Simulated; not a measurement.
## A strain series on HgF2 (fluorite): epitaxial in the xy plane

HgF2 (fluorite), relaxed with r2SCAN, then strained (epitaxial in the xy plane; changes of length per length, axes as in the cell below) with the atoms relaxed again within the symmetry that is left. It is cubic, Fm-3m (No. 225); conventional cell a = 5.547 Å, 14.22 Å³ an atom. Hg is surrounded by 8 F at 2.40 Å; F is surrounded by 4 Hg at 2.40 Å. The values are computed, spin-unpolarised, and not measurements.

```
Hg F
1.0
     0.00000    2.77334    2.77334
     2.77334    0.00000    2.77334
     2.77334    2.77334    0.00000
Hg F
1 2
Direct
  0.00000 0.00000 0.00000
  0.25000 0.25000 0.25000
  0.75000 0.75000 0.75000
```

Gaps are the least over each mesh (HSE06 6×6×6 when unstrained) and the special points, which keep their unstrained names.

```
strain (%)  free normal strain (%)  gap, HSE06 (eV)           edges, HSE06
     -1.72                   +1.80            2.832                      Γ
       0.0                    0.00            2.898                      Γ
      +5.0                   -4.25            2.746  (1/6, -1/2, -1/3) → Γ
     +5.73                   -4.76            2.682  (1/6, -1/2, -1/3) → Γ
```

**Question.** Estimate the row for a strain of +1.5 %.

**Answer.**
```
strain (%)  free normal strain (%)  gap, HSE06 (eV)  edges, HSE06
      +1.5                   -1.42            2.863             Γ
```

Between zero and the nearest strains the slope of the HSE06 gap against strain is +0.038 eV per percent for negative and -0.023 for positive strain; it falls either way, as happens when edge states split or other valleys take over.

Spin-orbit coupling is left out; in compounds of Pb, Bi, Tl or Hg it can lower a gap by up to about 1 eV, split its edges or invert the bands.

The meshes of the hybrids are coarse, so their gaps aren't converged to the digits shown.

Timing: 5 timed runs behind this (HSE06 single point; inputs of 3 atoms) took 55 s to 2.1 min of wall time each (median 1.7 min), on 2 to 4 threads (processor not recorded). Launch command of the longest: `dft run input.yaml --threads 2 --pin off --max-ram 2211MiB --backend cpu --events-out ev --progress --plain --runs-dir out`. The program was a development build.
